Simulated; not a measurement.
This Ti2SnO6 structure is the end of a relaxation. The cell was found from a structure generator's guess, not taken from experiment.

These are results of DFT PBE, scalar-relativistic, plane waves, PAW, not measurements. Cutoff 420 eV, Γ-centred mesh, Gaussian smearing, no spin polarisation.

```xyz
9
Lattice="5.0323 -2.8364 0.0000 5.0323 2.8364 0.0000 -0.0722 0.0000 6.2982" Properties=species:S:1:pos:R:3 pbc="T T T"
Ti    2.6431    1.4983    2.1184
Ti    7.3493    1.4983    4.1798
Sn    5.0323   -0.1439    0.0000
O     3.5895   -1.2682    5.4721
O     4.2203    0.9715    1.3857
O     2.1386    0.2885    3.3926
O     7.8538    0.2885    2.9056
O     6.4028   -1.2682    0.8261
O     5.7721    0.9715    4.9125
```

Energies over the elements count from the elements' standard structures at the same level (O₂ as a molecule), with no fitted energy shifts. The references include grey tin.

(1) Find its symmetry and describe it.

(2) What is its formation energy per atom?

(3) Is it a metal?

Answers

(1) C2 (No. 5). Conventional cell: a = 10.065 Å, b = 5.673 Å, c = 6.299 Å, β = 90.7°. Ti has 4 O at 1.81–1.83 Å; Sn has 4 O at 1.96 Å; O on its first site is surrounded by 1 Ti at 1.81 Å and 1 Sn at 1.96 Å; O on its second site is surrounded by 1 Ti at 1.82 Å and 1 Sn at 1.96 Å; 1 more site not described.

(2) −2.437 eV/atom. Whether it is stable depends on the other phases of the system, which aren't compared here.

(3) No, the gap on the 6×6×4 mesh is 3.55 eV.

The last run used a 6×6×4 mesh (in the run's order of axes) for its 9-atom cell and Gaussian smearing of 0.02 eV. Kohn–Sham gaps at this level usually fall short of measured ones. A structure relaxed within its symmetry needn't be a true minimum.

Wall time of the runs with 9 atoms in the input, where recorded: PBE single point, 25 s; PBE cell relaxation (2 runs), 73 s to 5.7 min each. They ran on 4 threads of Arm Neoverse V2. Launch command: `dft run input.yaml --threads 4 --pin off --max-ram 8192MiB --backend cpu --events-out ev --progress --plain --runs-dir out`. This isn't a like-for-like benchmark. The hosts were shared with other jobs. The program was a development build.
